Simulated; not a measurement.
**Relaxing niobium (A15)**

Level of theory: DFT, LDA (PW92), plane waves (420 eV) with PAW, scalar-relativistic. The PAW files were generated under PBE, with cores re-solved for the functional.

k-point mesh 5×5×5, Fermi-Dirac smearing 0.1 eV, no spin polarisation. Cell and atoms relax.

Starting structure:

```
CELL_PARAMETERS angstrom
5.23906 0.00000 0.00000
0.00000 5.23906 0.00000
0.00000 0.00000 5.23906
ATOMIC_POSITIONS crystal
Nb 0.00000 0.00000 0.00000
Nb 0.50000 0.50000 0.50000
Nb 0.25000 0.00000 0.50000
Nb 0.75000 0.00000 0.50000
Nb 0.50000 0.25000 0.00000
Nb 0.50000 0.75000 0.00000
Nb 0.00000 0.50000 0.25000
Nb 0.00000 0.50000 0.75000
```

The pressure at the start is -4.0 GPa. By how much does the volume change?

From 17.98 to 17.57 Å³ per atom, -2.3 %. The final cell has a = 5.199 Å.

How much energy does the relaxation gain?

5.2 meV per atom.

Path of the relaxation (the plane waves are chosen anew near the end, which can shift the energy a little):

| step | E − E(final) (meV/atom) | V (Å³/atom) | P (GPa) | max force (eV/Å) |
| --- | --- | --- | --- | --- |
| 0 | 5.22 | 17.975 | -4.04 | 0.000 |
| 1 | 0.00 | 17.602 | -0.35 | 0.000 |
| 2 | -0.04 | 17.568 | 0.00 | 0.000 |
| 3 | 0.00 | 17.568 | 0.00 | 0.000 |

Time and hardware: the run behind this (8 atoms in its input) took 19 s on 2 threads (processor not recorded). The program was a development build.
